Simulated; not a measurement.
**How far is this Ti₃Si₈Mo from the hull?**

These are results of DFT PBE, scalar-relativistic, plane waves, PAW, not measurements. Settings: cutoff 420 eV, Γ-centred meshes spaced at most about 0.3 Å⁻¹, and about 0.25 Å⁻¹ or finer for metals (2π included), Gaussian smearing. No spin polarisation.

Energies over the elements count from the elements' standard structures at the same level, with no fitted energy shifts.

These are static total energies at zero pressure.

The competitors are the elements and 14 reference phases of this chemical system (from databases or known types, among them Si2Mo, Si2Mo3, Si3Mo5, SiMo, SiMo3, Ti3Si, Ti5Si, Ti5Si3), relaxed at the same level; other known phases may be missing.

The candidate was reached from: Ti/Mo ordered on a cell of Si2Mo.

Space group P4/mmm (No. 123). a = 3.201 Å, b = 3.201 Å, c = 16.517 Å, α = 90.00°, β = 90.00°, γ = 90.00°
```json
{"atom": "Ti", "site": "2g", "symmetry": "4mm", "x": "0.0000", "y": "0.0000", "z": "0.2536"}
{"atom": "Ti", "site": "1c", "symmetry": "4/mmm", "x": "0.5000", "y": "0.5000", "z": "0.0000"}
{"atom": "Si", "site": "2g", "symmetry": "4mm", "x": "0.0000", "y": "0.0000", "z": "0.4194"}
{"atom": "Si", "site": "2h", "symmetry": "4mm", "x": "0.5000", "y": "0.5000", "z": "0.6608"}
{"atom": "Si", "site": "2g", "symmetry": "4mm", "x": "0.0000", "y": "0.0000", "z": "0.9123"}
{"atom": "Si", "site": "2h", "symmetry": "4mm", "x": "0.5000", "y": "0.5000", "z": "0.1654"}
{"atom": "Mo", "site": "1d", "symmetry": "4/mmm", "x": "0.5000", "y": "0.5000", "z": "0.5000"}
```

Question: Into what would it decompose?

Answer: Its formation energy is -0.406 eV/atom. The lowest competing mixture at this composition is this:

```csv
phase,space group,source,share of atoms,ΔE_f (eV/atom)
Si2Mo,I4/mmm (No. 139),COD,0.2500,-0.494
TiSi2,Cmcm (No. 63),Materials Project,0.7500,-0.566
```

The mixture lies at -0.548 eV/atom, and the candidate lies 142 meV/atom above it. The candidate matches no cell in the subsets of the Crystallography Open Database and the Materials Project at hand. It is metastable at best. Whether it is a true minimum wasn't tested by phonons.
